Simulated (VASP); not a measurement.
Write the native input for VASP 6.6.1 that does the following.

* Task: band structure
* Functional: LDA
* Potentials or basis: VASP PAW LDA potentials, release 64 (Pt, Se)
* Cutoff: 520 eV
* k mesh: 12 × 12 × 1
* Occupations: gaussian, width 0.03 eV
* Spin: no spin polarisation
* Dipole correction: yes
* Further INCAR settings: ALGO = Normal; EDIFF = 1e-06; NBANDS = 18

The structure of PtSe2 lies in POSCAR:

```
PtSe2                                   
1.0
    3.5855193899      0.0000000000      0.0000000000
   -1.7927596949      3.1051508771      0.0000000000
    0.0000000000      0.0000000000     21.1145639800
  Pt              Se            
     1     2
Direct
     0.0000000000000000    0.0000000000000000    0.5000000000000000
     0.3333333300000021    0.6666666699999979    0.5706010946721113
     0.3333333300000021    0.6666666699999979    0.4293989053278885
```

The cell was built by a generator and needn't be a form met in nature.

One way to write it, as run:

INCAR

```
SYSTEM = PtSe2
ALGO = Normal
DIPOL = 0.5 0.5 0.500
EDIFF = 1E-6
ENCUT = 520
GGA = CA
IDIPOL = 3
ISIF = 2
ISMEAR = 0
LASPH = .True.
LCHARG = .False.
LDIPOL = .True.
LMAXMIX = 4
LREAL = .False.
LVACPOTAV = .True.
LVHAR = .True.
LWAVE = .False.
NBANDS = 18
NELM = 80
PREC = Accurate
SIGMA = 0.03
```

KPOINTS

```
k-points
0
Gamma
  12 12 1
  0 0 0
```

KPOINTS_OPT

```
explicit points
67
Reciprocal
 0.0000000000  0.0000000000  0.0000000000 1
 0.0357142900  0.0000000000  0.0000000000 1
 0.0714285700  0.0000000000  0.0000000000 1
 0.1071428600  0.0000000000  0.0000000000 1
 0.1428571400  0.0000000000  0.0000000000 1
 0.1785714300  0.0000000000  0.0000000000 1
 0.2142857100  0.0000000000  0.0000000000 1
 0.2500000000  0.0000000000  0.0000000000 1
 0.2857142900  0.0000000000  0.0000000000 1
 0.3214285700  0.0000000000  0.0000000000 1
 0.3571428600  0.0000000000  0.0000000000 1
 0.3928571400  0.0000000000  0.0000000000 1
 0.4285714300  0.0000000000  0.0000000000 1
 0.4642857100  0.0000000000  0.0000000000 1
 0.5000000000  0.0000000000  0.0000000000 1
 0.4791666700  0.0416666700  0.0000000000 1
 0.4583333300  0.0833333300  0.0000000000 1
 0.4375000000  0.1250000000  0.0000000000 1
 0.4166666700  0.1666666700  0.0000000000 1
 0.3958333300  0.2083333300  0.0000000000 1
 0.3750000000  0.2500000000  0.0000000000 1
 0.3541666700  0.2916666700  0.0000000000 1
 0.3333333300  0.3333333300  0.0000000000 1
 0.3137254900  0.3137254900  0.0000000000 1
 0.2941176500  0.2941176500  0.0000000000 1
 0.2745098000  0.2745098000  0.0000000000 1
 0.2549019600  0.2549019600  0.0000000000 1
 0.2352941200  0.2352941200  0.0000000000 1
 0.2156862700  0.2156862700  0.0000000000 1
 0.1960784300  0.1960784300  0.0000000000 1
 0.1764705900  0.1764705900  0.0000000000 1
 0.1568627500  0.1568627500  0.0000000000 1
 0.1372549000  0.1372549000  0.0000000000 1
 0.1176470600  0.1176470600  0.0000000000 1
 0.0980392200  0.0980392200  0.0000000000 1
 0.0784313700  0.0784313700  0.0000000000 1
 0.0588235300  0.0588235300  0.0000000000 1
 0.0392156900  0.0392156900  0.0000000000 1
 0.0196078400  0.0196078400  0.0000000000 1
 0.0000000000  0.0000000000  0.0000000000 1
 0.0000000000  0.0000000000  0.0000000000 1
 0.0063360000 -0.0031680000  0.0000000000 1
-0.0063360000  0.0031680000  0.0000000000 1
 0.0184800100 -0.0092400100  0.0000000000 1
-0.0184800100  0.0092400100  0.0000000000 1
 0.0000000000  0.0054871400  0.0000000000 1
 0.0000000000 -0.0054871400  0.0000000000 1
 0.0000000000  0.0160041600  0.0000000000 1
 0.0000000000 -0.0160041600  0.0000000000 1
 0.5000000000  0.0000000000  0.0000000000 1
 0.5063360000 -0.0031680000  0.0000000000 1
 0.4936640000  0.0031680000  0.0000000000 1
 0.5184800100 -0.0092400100  0.0000000000 1
 0.4815199900  0.0092400100  0.0000000000 1
 0.5000000000  0.0054871400  0.0000000000 1
 0.5000000000 -0.0054871400  0.0000000000 1
 0.5000000000  0.0160041600  0.0000000000 1
 0.5000000000 -0.0160041600  0.0000000000 1
 0.3333333300  0.3333333300  0.0000000000 1
 0.3396693300  0.3301653300  0.0000000000 1
 0.3269973300  0.3365013300  0.0000000000 1
 0.3518133400  0.3240933200  0.0000000000 1
 0.3148533200  0.3425733400  0.0000000000 1
 0.3333333300  0.3388204700  0.0000000000 1
 0.3333333300  0.3278461900  0.0000000000 1
 0.3333333300  0.3493374900  0.0000000000 1
 0.3333333300  0.3173291700  0.0000000000 1
```

Potentials or basis: VASP PAW LDA potentials, release 64 (Pt, Se).

Launch:

```sh
$ cat potpaw_LDA.64/Pt/POTCAR potpaw_LDA.64/Se/POTCAR > POTCAR
$ mpirun -np 1 vasp_std > vasp.out
```

Results of the run:

- Largest force: 0.588 eV/Å
- Band gap along the path: none (metal or under the smearing width)
- Work function of the upper face: 5.02 eV
- Work function of the lower face: 5.02 eV

Caveat: spin-orbit coupling is left out, which moves the levels of the heavy elements.

It took 2.7 min on 1 thread of Intel(R) Xeon(R) Platinum 8488C (Sapphire Rapids), with other jobs on the host, peak memory 0.34 GiB.
